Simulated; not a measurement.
The elements of this relaxed trial crystal are hidden behind letters.

```
lattice vectors (Å)
   4.0867    0.0000    0.0000
   0.0000    5.8311    0.0000
   0.0000    0.0000   12.3468
fractional positions
X 0.0000 0.0000 0.5000
Z 0.0000 0.0000 0.1635
Z 0.5000 0.5000 0.3315
Z 0.5000 0.5000 0.6685
Z 0.0000 0.0000 0.8365
Z 0.5000 0.5000 0.0000
Q 0.0000 0.5000 0.1651
Q 0.5000 0.0000 0.3263
Q 0.0000 0.5000 0.5000
Q 0.5000 0.0000 0.6737
Q 0.0000 0.5000 0.8349
Q 0.5000 0.0000 0.0000
```

These are results of an electronic-structure code, DFT PBE, scalar-relativistic, plane waves, PAW, not measurements. Plane waves to 420 eV, a 10×6×4 mesh through Γ for the 12-atom cell and 0.10 eV Gaussian smearing; no spin polarisation.

| Property | Result |
| --- | --- |
| Space group | Pmmm (No. 47) |
| Conventional cell | a = 4.087 Å, b = 5.831 Å, c = 12.347 Å |
| Volume per atom | 24.52 Å³ |
| Density | 6.30 g/cm³ |
| Formation energy | −0.26 eV/atom |
| Gap on the 10×6×4 mesh of the 12-atom cell | 0 eV (a metal) |

Energies are uncorrected and count from the elements' standard states at the same level.

Task: X is an s-block element of period 3, Z is a d-block element of period 4 and Q is a p-block element of period 5. Which elements are they?

Result: X = Mg, Z = Zn, Q = Te, so the formula is MgZn5Te6. Density times volume gives a mean mass of 6.30 × 24.52/1.6605 = 93.0 u per atom, and this set has 93.1 u. Around Mg lie 6 Te at 2.92–2.96 Å; Zn on a site of symmetry mm2 has 6 Te at 2.87–2.92 Å; Te on a site of symmetry mm2 is surrounded by 6 Zn at 2.89–2.92 Å; 5 more sites not described. Other sets within the hints have nearly the same mass, so mass alone doesn't settle it; this one was computed.

Spin–orbit coupling, which can matter for Te, is left out. Symmetry constrained the relaxation, so the result can be a saddle point.

Wall time of the runs with 12 atoms in the input, where recorded: PBE single point, 18 s; PBE cell relaxation, 8.6 min. They ran on one thread of Intel Xeon 6975P-C (Granite Rapids). Launch command: `dft run input.yaml --threads 1 --pin off --max-ram 2560MiB --backend cpu --events-out ev --progress --plain --runs-dir out`. The times give a sense of scale, and aren't a controlled comparison. The hosts were shared with other jobs. The program was a development build.
